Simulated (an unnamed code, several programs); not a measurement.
AlB3P4 as one 8-atom ordering (P-43m) on the zincblende lattice, relaxed with r2SCAN in the unnamed code (plane waves, PAW): the symmetry is P-43m (No. 215, cubic); conventional cell a = 4.803 Å, 13.85 Å³ an atom. Around B lie 4 P at 2.04 Å; around P lie 3 B at 2.04 Å and 1 Al at 2.23 Å; around Al lie 4 P at 2.23 Å. The cell was then scaled with its shape and fractional coordinates held, which makes it stiffer than a relaxed compression. The structure was generated, not taken from experiment, and needn't be the ground state; spin polarisation is off.

```
V (Å³/atom)  E (meV/atom)
     13.020         24.01
     13.435          5.75
     13.851          0.00
     14.682         19.49
```

(1) Pass a cubic E = c₀ + c₁u + c₂u² + c₃u³, with u = V − 13.747 Å³, through these points.

(2) Where is the minimum, and what bulk modulus follows?

(3) Predict the energy and the pressure at the withheld volume, 14.266 Å³.

## Answers

(1) c₀ = 0.35, c₁ = -6.728, c₂ = 32.702, c₃ = -3.8645 (meV and Å³).

(2) dE/du = 0 at u = +0.105, so V₀ = 13.85 Å³. B = V₀ d²E/dV² = 13.85 × (2c₂ + 6c₃u) = 13.85 × 62.974 = 872 meV/Å³, and 1 meV/Å³ is 0.16022 GPa: 140 GPa. A third-order Birch-Murnaghan fit to all five points gives 13.85 Å³ and 139 GPa.

(3) With u = +0.519: E ≈ 5.13 meV and P = −dE/dV ≈ -3.86 GPa. The run gives 5.08 meV and, from its stress, -3.85 GPa.

Run times: 5 of the runs behind this (r2SCAN single point; inputs of 8 atoms) needed 3.3 to 3.5 s of wall time each (median 3.4 s), on 2 threads of Arm Neoverse V1. Launch command: `dft run input.yaml --threads 2 --pin off --max-ram 3686MiB --backend cpu --events-out ev --progress --plain --runs-dir out`. The hosts were shared, so the times are rough. The unnamed code was a development build.
